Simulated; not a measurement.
A single-point calculation of a 12-atom cell of TiSn3O8 built on tetragonal HfO2 (relaxed group Pmm2) (it has left that coordination) with the program, at the level r2SCAN. The geometry is the r2SCAN minimum.

Input (YAML):
```yaml
crystal:
  lattice:
    - [3.3710775277, 0.0, 0.0]
    - [0.0, 7.2889466714, 0.0]
    - [0.0, 0.0, 5.3998412862]
  atoms:
    - { symbol: Sn, position: [0.5, 0.2517709426, 0.4824134883] }
    - { symbol: Sn, position: [0.0, 0.0, 0.0109224949] }
    - { symbol: O, position: [0.5, 0.0, 0.3136057587] }
    - { symbol: O, position: [0.0, 0.2559588231, 0.1714389986] }
    - { symbol: O, position: [0.0, 0.2626016971, 0.6779920361] }
    - { symbol: O, position: [0.5, 0.0, 0.8135585877] }
    - { symbol: Sn, position: [0.5, 0.7482290574, 0.4824134883] }
    - { symbol: Ti, position: [0.0, 0.5, 0.0125695903] }
    - { symbol: O, position: [0.5, 0.5, 0.3239868586] }
    - { symbol: O, position: [0.0, 0.7440411769, 0.1714389986] }
    - { symbol: O, position: [0.0, 0.7373983029, 0.6779920361] }
    - { symbol: O, position: [0.5, 0.5, 0.8616676639] }
kpoints:
  mp_grid: { grid: [8, 4, 6] }
  band_path:
    path:
      - [0.0, 0.0, 0.0]
      - [0.5, 0.0, 0.0]
      - [0.5, 0.5, 0.0]
      - [0.0, 0.5, 0.0]
      - [0.0, 0.0, 0.5]
      - [0.5, 0.0, 0.5]
      - [0.5, 0.5, 0.5]
      - [0.0, 0.5, 0.5]
    npoints: 1
hamiltonian:
  xc: r2scan
scf:
  occupations: { method: fixed }
  n_extra_bands: 7
output:
  forces: true
  stress: true
  eigenvalues: true
```

It took 7.7 s on 1 × NVIDIA H100 80GB HBM3 with 2 threads of AMD EPYC 7R13 Processor (Zen 3), on a shared host, load about 0.8 per core; peak host memory 1.3 GiB.

Output, abridged:
```
Pseudopotential: Sn, paw, valence charge 14, recommended cutoff 500 eV (meta_gga)
Pseudopotential: O, paw, valence charge 6, recommended cutoff 500 eV (meta_gga)
Pseudopotential: Ti, paw, valence charge 12, recommended cutoff 500 eV (meta_gga)
Functional definition: r2SCAN
Crystal: 12 atoms, lattice volume = 132.683 Å³
Basis set: ecut = 500 eV, 3381 PW (Γ)
Bands: 58, of which v1, the nominal top of the filled ones, is band 51 counted from 1 (50 counted from 0)
Symmetry: 4 space group operations
Space group: Pmm2 (ITA 25)
k-points: 60 of 192 (time reversal used)
preconditioner: auto → Resta (q_TF=auto, 2.611 Å⁻¹)  ε∞=4.8  [insulator: Δε(μ)=2.580 eV  ℏωp=31.3 eV]
SCF 1 converged in 9 iterations: F = -25172.946126 eV  dr2 = 8.25e-8
SCF converged after 9 iterations
Free energy (F): -25172.946126 eV
Fermi energy:    9.833552 eV
--- Per-component energies (eV) ---
  E_band       = -360.478428
  E_kinetic    = 2254.282648
  E_local      = -5265.720331
  E_nonlocal   = 293.226627
  E_hartree    = 2589.202077
  E_xc         = -1796.901677
  E_vxc        = -1282.379255
  E_paw        = -14849.172495
  E_vpaw       = -1619.689775
  E_vtau       = 81.388375
  E_ewald      = -8399.567929
  E_core_change = 1.696975
--- Forces (eV/Å), atoms counted from 1 ---
  atom   1  Sn      0.00000    -0.00294    -0.00195
  atom   2  Sn      0.00000      0.00000      0.00306
  atom   3  O       0.00000      0.00000      0.00195
  atom   4  O       0.00000      0.00295      0.00130
  atom   5  O       0.00000    -0.00020      0.00040
  atom   6  O       0.00000      0.00000    -0.00383
  atom   7  Sn      0.00000      0.00294    -0.00195
  atom   8  Ti      0.00000      0.00000      0.00143
  atom   9  O       0.00000      0.00000    -0.00003
  atom  10  O       0.00000    -0.00295      0.00130
  atom  11  O       0.00000      0.00020      0.00040
  atom  12  O       0.00000      0.00000    -0.00190
--- Stress (GPa, compression-positive) ---
        0.035389       0.000000       0.000000
        0.000000       0.015452       0.000000
        0.000000       0.000000       0.038281
  P = ⅓ Tr σ = 0.0297 GPa (0.297 kbar)
```

The file bands.tsv (bands near the Fermi energy, numbered from 0, rounded):
```tsv
# k_distance	band_46	band_47	band_48	band_49	band_50	band_51	band_52	band_53	band_54
# fermi_ev = 9.833552
# [0, 0, 0] at k_distance = 0.000000
# [0.5, 0, 0] at k_distance = 0.931925
# [0.5, 0.5, 0] at k_distance = 1.362933
# [0, 0.5, 0] at k_distance = 2.294858
# [0, 0, 0.5] at k_distance = 3.018911
# [0.5, 0, 0.5] at k_distance = 3.950836
# [0.5, 0.5, 0.5] at k_distance = 4.381844
# [0, 0.5, 0.5] at k_distance = 5.313769
# levels_relative_to = fermi_ev
0.000	-0.991	-0.651	-0.435	-0.325	-0.074	2.518	3.454	3.663	4.598
0.932	-0.726	-0.492	-0.477	-0.247	-0.148	3.563	4.181	4.412	4.524
1.363	-0.841	-0.792	-0.540	-0.490	-0.209	3.557	3.893	4.187	4.362
2.295	-0.674	-0.622	-0.591	-0.464	-0.253	3.489	3.498	3.765	4.514
3.019	-1.390	-1.211	-0.989	-0.400	0.000	3.524	3.603	4.317	4.716
3.951	-0.984	-0.854	-0.825	-0.632	-0.539	3.411	4.310	4.349	4.593
4.382	-0.971	-0.882	-0.688	-0.677	-0.504	3.397	4.111	4.341	4.386
5.314	-1.232	-0.973	-0.586	-0.313	-0.129	3.544	3.742	3.845	4.927
```
In order the rows are Γ, X, S, Y, Z, U, R, T.

r2SCAN gives an indirect gap of 2.52 eV, from Z to Γ; the least direct gap is 2.59 eV at Γ. Edges are sought over the mesh and the listed points. The mean stress is close to zero (0.03 GPa).

Note: simulated data, non-magnetic, for a generated structure that need not be the stable one.

Spin-orbit coupling is left out, which matters wherever the heavy atoms make up the band edges.
